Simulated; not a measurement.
## Stability of a relaxed cell of LaPb2

Atoms and cell were relaxed at zero pressure (11.2 % in volume from the start). The relaxed cell:

```
CELL_PARAMETERS angstrom
5.50224 0.00000 0.00000
-2.75112 4.76508 0.00000
0.00000 0.00000 3.74458
ATOMIC_POSITIONS crystal
Pb 0.33333 0.66667 0.50000
Pb 0.66667 0.33333 0.50000
La 0.00000 0.00000 0.00000
```

Space group P6/mmm (No. 191); conventional cell a = 5.502 Å, b = 5.502 Å, c = 3.745 Å, α = 90.00°, β = 90.00°, γ = 120.00°.

Computed with plane-wave PAW DFT: PBE, 420 eV cutoff, 9×9×7 Γ-centred mesh, fermi-dirac occupations of width 0.100 eV. Spin: none; no U, no spin-orbit coupling.

Task: What is its formation energy?

Result: -0.346 eV an atom at 0 K against the elements' lowest computed crystals and the free molecules of gases, with no empirical correction.

Task: Is it stable against splitting into other phases?

Result: Among the phases that we computed and relaxed alike, the lowest mixture with other formulas is 27 % La$_{5}$Pb$_{4}$ + 73 % LaPb3 (shares of atoms). The cell lies 143 meV an atom above it, so it would gain by splitting into them.

The start was: a known structure type with other elements put in, at an estimated volume. An invented cell need not be a known compound.

Caveats: differences under 20 meV an atom lie within the error of meshes and cutoff; the relaxation keeps the start's symmetry, so a distorted cell may lie lower; no spin-orbit coupling, which can move compounds of heavy elements by tens of meV.

The run behind this (3 atoms in its input) took 40 s on 2 threads (processor not recorded). Launch command: `dft run input.yaml --threads 2 --pin off --max-ram 2560MiB --backend cpu --events-out ev --progress --plain --runs-dir out`. The program was a development build.
